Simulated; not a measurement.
Level of theory: DFT PBE, scalar-relativistic, plane waves, PAW. Settings: cutoff 420 eV, Γ-centred meshes spaced at most about 0.3 Å⁻¹, and about 0.25 Å⁻¹ or finer for metals (2π included), Gaussian smearing. No spin polarisation.

Temperature and zero-point effects are left out.

Task: Order these relaxed structures of Ta4Ge by energy, lowest first, with the energy over the lowest of them.
A.

```cif
data_structure
_symmetry_space_group_name_H-M 'I4/m'
_symmetry_Int_Tables_number 87
_cell_length_a 7.1590
_cell_length_b 7.1590
_cell_length_c 3.4843
_cell_angle_alpha 90.000
_cell_angle_beta 90.000
_cell_angle_gamma 90.000
_cell_volume 178.57
loop_
_atom_site_label
_atom_site_type_symbol
_atom_site_symmetry_multiplicity
_atom_site_Wyckoff_symbol
_atom_site_fract_x
_atom_site_fract_y
_atom_site_fract_z
_atom_site_occupancy
Ta1 Ta 8 h 0.79930 0.59295 0.00000 1
Ge1 Ge 2 a 0.00000 0.00000 0.00000 1
```

B.

```cif
data_structure
_symmetry_space_group_name_H-M 'I4/mmm'
_symmetry_Int_Tables_number 139
_cell_length_a 3.4048
_cell_length_b 3.4048
_cell_length_c 15.1460
_cell_angle_alpha 90.000
_cell_angle_beta 90.000
_cell_angle_gamma 90.000
_cell_volume 175.59
loop_
_atom_site_label
_atom_site_type_symbol
_atom_site_symmetry_multiplicity
_atom_site_Wyckoff_symbol
_atom_site_fract_x
_atom_site_fract_y
_atom_site_fract_z
_atom_site_occupancy
Ta1 Ta 4 e 0.00000 0.00000 0.19642 1
Ta2 Ta 4 e 0.00000 0.00000 0.40599 1
Ge1 Ge 2 a 0.00000 0.00000 0.00000 1
```

Result: B (0 meV/atom), A (86 meV/atom). Forms: B I4/mmm; A I4/m. Counting Ta atoms around Ge (those within 1.25 times the shortest such distance or 1.15 times the sum of covalent radii; a plus sign parts nearer from farther groups): B has Ge 10; A has Ge 8+4. Both come from invented guesses.

These runs have no spin–orbit coupling, which can matter for Ta. Cells relaxed within their symmetry can be saddle points. Some structure types and database cells were kept out of the candidates from the start, so a known form may be missing.
